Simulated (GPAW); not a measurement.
Wanted: a Python script for a GPAW 26.7.0 run.

- Task: single point from a typed occupation
- Functional: PBE
- Potentials or basis: GPAW PAW data sets (gpaw-data 1.2.1)
- Cutoff: 600 eV
- Basis: pw
- k mesh: 6 × 6 × 6
- Occupations: gaussian, width 0.05 eV
- Spin: no spin polarisation
- Hubbard terms: Pr f U = 7 eV
- Maxiter: 120
- start of the occupation matrix: atoms
- Convergence: density=0.0001 energy=1e-05

The structure of PrN lies in PrN.xyz:

```xyz
2
Lattice="0.0000000000 2.5750020400 2.5750020400 2.5750020400 0.0000000000 2.5750020400 2.5750020400 2.5750020400 0.0000000000" Properties=species:S:1:pos:R:3 pbc="T T T"
Pr     2.5750020400      2.5750020400      2.5750020400
N      0.0000000000      0.0000000000      0.0000000000
```

The cell comes from a database or a generator and needn't be the stable form of this composition.

These files were run (other wordings do the same):

run.py

```python
import numpy as np
from ase.io import read
from gpaw import PW
from gpaw.dft import DFT
from gpaw.hubbard import aoom

atoms = read('PrN.xyz')

dft = DFT(atoms,
          mode=PW(600),
          xc='PBE',
          kpts={'size': (6, 6, 6), 'gamma': True},
          occupations={'name': 'methfessel-paxton', 'order': 0, 'width': 0.05},
          setups={'Pr': ':f,7.0'},
          nbands=24,
          convergence={'density': 0.0001, 'energy': 1e-05},
          maxiter=120,
          txt='gpaw.txt')
print(f'Energy: {dft.calculate_energy():.6f} eV')
print('Forces (eV/A):')
print(dft.calculate_forces().round(4))
print('Stress (eV/A^3):', dft.calculate_stress().round(6))
dft.write_converged()
dft.write_gpw_file('gs.gpw')
for a, l in {0: 3}.items():
    setup = dft.setups[a]
    for s, D_ii in enumerate(dft.density.D_asii[a]):
        n_mm = aoom(D_ii, l, setup.l_j, setup.n_j, setup.N0_q)[0] / 2
        print(f'atom {a} spin {s} trace {n_mm.trace():.4f} eigenvalues', *np.linalg.eigvalsh(n_mm).round(3))
        np.savetxt(f'occupation-{a}-{s}.dat', n_mm, fmt='%8.4f')
```

Potentials or basis: GPAW PAW data sets (gpaw-data 1.2.1), pw.

The run is started by

```bash
$ OMP_NUM_THREADS=1 python run.py
```

Results of the run:

- Pressure: -0.6 GPa
- Band gap on the k mesh: 0.07 eV, direct

Caveat: the cutoff is short for stress and forces, so pressures can be off by a GPa or more; one-centre terms of the f shell are cut off; spin-orbit coupling is left out, which moves the levels of the heavy elements.

Run time: 16 s on 1 thread of Intel(R) Xeon(R) 6975P-C (Granite Rapids), on a shared host, peak memory 0.17 GiB.
